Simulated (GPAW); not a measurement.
Input of a GPAW 26.7.0 run:

The input run.py:

```python
import numpy as np
from ase.dft.bandgap import bandgap
from ase.io import read, write
from gpaw import GPAW, PW
from gpaw.response.df import DielectricFunction

atoms = read('AgAu.xyz')

calc = GPAW(mode=PW(450),
            xc='PBE',
            kpts={'size': (7, 7, 7), 'gamma': True},
            occupations={'name': 'fermi-dirac', 'width': 0.05},
            nbands=27,
            convergence={'density': 1e-06},
            maxiter=150,
            txt='gpaw.txt')
atoms.calc = calc
energy = atoms.get_potential_energy()
calc.write('gs.gpw')
write('result.traj', atoms)
print(f'Energy: {energy:.6f} eV')
print('Fermi level:', round(calc.get_fermi_level(), 4), 'eV')
print(f'Gap: {bandgap(calc)[0]:.4f} eV, direct: {bandgap(calc, direct=True)[0]:.4f} eV')

dense = calc.fixed_density(kpts={'size': (22, 22, 22), 'gamma': True},
                           nbands=52, convergence={'bands': 46, 'eigenstates': 1e-7},
                           update_fermi_level=True, txt='dense.txt')
dense.write('dense.gpw', mode='all')

df = DielectricFunction('dense.gpw', frequencies={'type': 'nonlinear', 'domega0': 0.05, 'omega2': 10},
                        eta=0.2, ecut=50, nbands=46, txt='df.txt')
for i, q_c in enumerate([[0.0909090909, 0.0909090909, 0.0], [0.3636363636, 0.3636363636, 0.0]]):
    eels0, eels = df.get_eels_spectrum(xc='RPA', q_c=q_c, filename=f'eels_{i}.csv')
    q = np.linalg.norm(2 * np.pi * np.array(q_c) @ atoms.cell.reciprocal())
    w = df.get_frequencies()
    print(f'|q| = {q:.4f} 1/A: loss peak at {w[eels[w < 45].argmax()]:.3f} eV (below 45 eV)')
```

The input AgAu.xyz:

```xyz
2
Lattice="0.0000000000 2.6008887355 2.6008887355 2.6008887355 0.0000000000 2.6008887355 2.6008887355 2.6008887355 0.0000000000" Properties=species:S:1:pos:R:3 pbc="T T T"
Ag     2.6008887355      2.6008887355      2.6008887355
Au     0.0000000000      0.0000000000      0.0000000000
```

Potentials or basis: GPAW PAW data sets (gpaw-data 1.2.1), pw.

Run with:

```console
$ OMP_NUM_THREADS=1 python run.py
```

(1) What does it give for the band gap on the k mesh?

Answers

(1) none (metal or under the smearing width).

Caveat: the highest transitions drop out of the frequency grid; the Lanczos chain is short for so many electrons, so humps in the spectrum may be artefacts.

Time and hardware: the GPAW run behind this (2 atoms in its input) took 10 min (wall time) on one thread of Arm Neoverse V1. The host was shared with other jobs, which can slow a run.
